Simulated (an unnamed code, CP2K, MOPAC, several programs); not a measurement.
Energy against volume for Ca3GeO (antiperovskite), at fixed shape and fractional coordinates, computed by several methods (PBE and r2SCAN, where shown, with plane waves in the unnamed code); the cell shown is that of r2SCAN. Space group Pm-3m (No. 221), cubic; a = 4.705 Å in the conventional setting, 20.83 Å³ an atom. Around Ge lie 12 Ca at 3.33 Å; around O lie 6 Ca at 2.35 Å; around Ca lie 2 O at 2.35 Å and 4 Ge at 3.33 Å. (Calculated; spin-unpolarised; the phase may be known or hypothetical.) Energies count from each curve's lowest point; fits are third-order Birch-Murnaghan.

```xyz
5
Lattice="4.7046 0.0000 0.0000 0.0000 4.7046 0.0000 0.0000 0.0000 4.7046" Properties=species:S:1:pos:R:3 pbc="T T T"
Ge    0.0000    0.0000    0.0000
O     2.3523    2.3523    2.3523
Ca    2.3523    2.3523    0.0000
Ca    2.3523    0.0000    2.3523
Ca    0.0000    2.3523    2.3523
```

r2SCAN, on the shape of its own relaxed cell:
```
V (Å³/atom)  E (meV/atom)
     19.576         16.98
     20.201          4.06
     20.825          0.00
     21.450          3.58
     22.075         13.65
```
V₀ = 20.83 Å³ an atom and B₀ = 65 GPa.

PBE/SZV (CP2K), on the shape of the cell shown:
```
V (Å³/atom)  E (meV/atom)
     18.326        718.28
     19.576        463.99
     20.825        265.62
     22.075        116.02
     23.324          0.00
```
The lowest point is an end point, so the minimum isn't bracketed.

PM7 (MOPAC), on the shape of the cell shown, as a cluster of 40 atoms at the zone centre:
```tsv
V (Å³/atom)	E (meV/atom)
18.326	494.88
19.576	160.77
20.825	56.41
22.075	0.65
23.324	0.00
```
The lowest point is an end point, so the minimum isn't bracketed.

Problem. PBE, on the shape of its own relaxed cell, gives
```
V (Å³/atom)  E (meV/atom)
     19.963         15.02
     20.600          3.47
     21.237          0.00
     21.874          3.41
     22.511         12.64
```
What equilibrium volume and bulk modulus follow?

Solution. V₀ = 21.22 Å³ an atom and B₀ = 58 GPa.

PBE/DZVP (CP2K), on the shape of the cell shown:

| V (Å³/atom) | E (meV/atom) |
| --- | --- |
| 18.326 | 123.39 |
| 19.576 | 43.83 |
| 20.825 | 6.18 |
| 22.075 | 0.00 |
| 23.324 | 16.30 |

V₀ = 21.75 Å³ an atom and B₀ = 55 GPa.

Wall-clock times, where recorded: PBE single point in the unnamed code (5 runs, 5 atoms), 0.97 to 1.2 s each on 2 threads; r2SCAN single point in the unnamed code (5 runs, 5 atoms), 2.9 to 3.1 s each on 2 threads. They ran on Arm Neoverse V2. The times give a sense of scale, and aren't a controlled comparison. The hosts were shared, so the times are rough. The unnamed code was a development build.
